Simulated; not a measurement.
Computed with an electronic-structure code, DFT PBE, scalar-relativistic, plane waves, PAW. All cells share a 420 eV cutoff and Γ-centred k meshes spaced at most about 0.3 Å⁻¹ (about 0.25 or finer for metals, 2π included). No spin polarisation.

Temperature and zero-point effects are left out.

Question: Order these relaxed structures of Si₃Sn by energy, lowest first, with the energy over the lowest of them.
A.

```
Si Sn
1.0
     2.94365   -3.48145    0.00000
     2.94365    3.48145    0.00000
     0.00000    0.00000    3.58710
Si Sn
3 1
Direct
  0.00000 0.00000 0.00000
  0.00000 0.50000 0.50000
  0.50000 0.00000 0.50000
  0.50000 0.50000 0.00000
```

B.

```
Si Sn
1.0
     4.87760    0.00000    0.00000
    -2.43880    4.22413    0.00000
     0.00000    0.00000    5.31445
Si Sn
3 1
Direct
  0.00000 0.00000 0.50000
  0.33333 0.66667 0.00000
  0.66667 0.33333 0.00000
  0.00000 0.00000 0.00000
```

Answer: A (0 meV/atom), B (660 meV/atom). Forms: A Cmmm; B Li3N type, P6/mmm. Counting Si atoms around Sn (those within 1.25 times the shortest such distance or 1.15 times the sum of covalent radii; a plus sign parts nearer from farther groups): A has Sn 10+2; B has Sn 8. Both come from invented guesses. The lowest form computed isn't among them: it has space group P4/nmm (No. 129), 20.7 Å³/atom and lies 244 meV/atom below the best shown. Even the lowest of the cells shown lies +0.60 eV/atom against the elements.

Cells relaxed within their symmetry can be saddle points. Some types were kept out of the candidates beforehand, so the set may lack a known form.
